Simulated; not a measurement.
# CrN, one cell by several methods

```xyz
2
Lattice="0.0207 2.0835 2.0835 2.0835 0.0207 2.0835 2.0835 2.0835 0.0207" Properties=species:S:1:pos:R:3 pbc="T T T"
Cr    0.0000    0.0000    0.0000
N     2.0938    2.0938    2.0938
```

Atom numbers follow the list: Cr1, N2.

The structure comes from a relaxation in the same program, started in the rocksalt type. Whether it is a known phase or the ground state wasn't checked. The listed cell was then made from it by scaling, straining or moving an atom.

The magnetic state is the one reached from the start moments; no search over orders was made, so it needn't be the ground state.

Levels of theory: DFT, PBE, PAW with the program's default frozen-core files, scalar-relativistic; DFT, PBE, all-electron LAPW, scalar-relativistic.

For PAW: a Γ-centred 13×13×13 k mesh, Fermi–Dirac smearing of 0.08 eV, cutoff 420 eV, spin-polarised from start moments Cr1 3 μB. LAPW targets a basis error of 1 meV/atom. The runs share mesh, smearing and spin set-up. Plane-wave (PAW) pressures include the program's estimate of the Pulay term.

Stress and pressure are positive in compression.

The change that made this cell: equal xy, yz and zx engineering shear strains of +1 %.

PAW results:

```json
{"quantity": "pressure (GPa)", "PAW": "-0.07"}
{"quantity": "stress yz (GPa)", "PAW": "-0.98"}
{"quantity": "stress xz (GPa)", "PAW": "-0.98"}
{"quantity": "stress xy (GPa)", "PAW": "-0.98"}
{"quantity": "moment of the cell (μB)", "PAW": "2.462"}
```

What does full-potential LAPW give for the same quantities?


```tsv
quantity	LAPW
pressure (GPa)	0.18
stress yz (GPa)	-1.00
stress xz (GPa)	-1.00
stress xy (GPa)	-1.00
moment of the cell (μB)	2.479
```

Cost: of two timed runs behind this (inputs of 2 atoms), the shorter needed 6.2 s of wall time and the longer 36 s, on one thread (processor not recorded). The program was a development build.
